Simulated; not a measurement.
(10−10) slab of wurtzite AlAs, 11.6 Å thick as cut, bare faces

PAW, plane waves, no spin–orbit coupling unless named; atoms relaxed with PBEsol, the curve by HSE06. The curve holds the local part of the PAW potentials, so its shape inside matter depends on the files.

```cif
data_structure
_symmetry_space_group_name_H-M 'P 1'
_symmetry_Int_Tables_number 1
_cell_length_a 6.5789
_cell_length_b 4.0041
_cell_length_c 24.5588
_cell_angle_alpha 90.000
_cell_angle_beta 90.000
_cell_angle_gamma 90.000
_cell_volume 646.94
loop_
_atom_site_label
_atom_site_type_symbol
_atom_site_fract_x
_atom_site_fract_y
_atom_site_fract_z
_atom_site_occupancy
Al1 Al 0.97794 0.99916 0.30779 1
Al2 Al 0.98991 0.49911 0.45196 1
Al3 Al 0.99264 0.99918 0.59299 1
Al4 Al 0.05708 0.49915 0.71133 1
Al5 Al 0.55715 0.49915 0.28846 1
Al6 Al 0.49255 0.99918 0.40670 1
Al7 Al 0.48980 0.49915 0.54775 1
Al8 Al 0.47776 0.99915 0.69199 1
As1 As 0.36325 0.99916 0.31124 1
As2 As 0.36532 0.49918 0.45336 1
As3 As 0.36804 0.99916 0.59526 1
As4 As 0.39149 0.49915 0.74574 1
As5 As 0.89159 0.49915 0.25410 1
As6 As 0.86795 0.99911 0.40447 1
As7 As 0.86523 0.49917 0.54635 1
As8 As 0.86330 0.99916 0.68842 1
```

Planar mean of the electrostatic potential energy along the normal, from the vacuum level:

```tsv
z (Å)	v (eV)
0.00	0.00
0.27	0.00
0.68	0.00
0.96	0.00
1.36	0.00
1.64	0.00
2.05	0.00
2.32	0.00
2.73	0.00
3.00	0.00
3.41	-0.01
3.68	-0.02
4.09	-0.06
4.37	-0.12
4.78	-0.37
5.05	-0.78
5.46	-2.42
5.73	-3.57
6.14	-4.55
6.41	-6.20
6.82	-9.43
7.09	-10.22
7.50	-9.22
7.78	-8.46
8.19	-6.80
8.46	-4.67
8.87	-3.26
9.14	-4.57
9.55	-6.64
9.82	-6.92
10.23	-8.73
10.51	-10.33
10.92	-8.19
11.19	-7.04
11.60	-6.50
11.87	-5.02
12.28	-3.15
12.55	-4.09
12.83	-5.97
13.23	-6.86
13.51	-7.48
13.92	-10.13
14.19	-9.70
14.60	-7.19
14.87	-6.78
15.28	-5.49
15.55	-3.68
15.96	-3.78
16.24	-5.85
16.65	-8.05
16.92	-8.86
17.33	-9.96
17.60	-10.07
18.01	-7.22
18.28	-5.21
18.69	-3.86
18.96	-3.07
19.37	-1.13
19.65	-0.53
20.06	-0.17
20.33	-0.08
20.74	-0.03
21.01	-0.01
21.42	0.00
21.69	0.00
22.10	0.00
22.38	0.00
22.79	0.00
23.06	0.00
23.47	0.00
23.74	0.00
24.15	0.00
24.42	0.00
```

Question: How far below the vacuum level do the top filled and the lowest empty level lie, by each functional?

Answer: PBEsol: 5.36 and 3.89 eV (gap 1.47 eV, a 4×6×1 mesh); HSE06: 5.81 and 3.68 eV (gap 2.12 eV, a 3×4×1 mesh). Either level can be a surface state and not a band edge of the crystal.

Run times: 4 timed runs behind this (inputs of 4 to 16 atoms) took 2.1 s to 2.2 min of wall time each, on one NVIDIA GB200 GPU, with 8 threads of Arm Neoverse V2. For example: PBEsol single point (4 atoms), 2.1 s; HSE06 single point (2 runs, 4 to 16 atoms), 10 s to 2.2 min each. Launch command: `dft run in.yaml --threads 8 --pin off --max-ram 118750MiB --runs-dir r --events-out ev --progress --plain --backend cuda --devices 0, --max-vram 170GiB`. Each time covers all that its run computed. The hosts were shared, so the times are rough. The program was a development build.
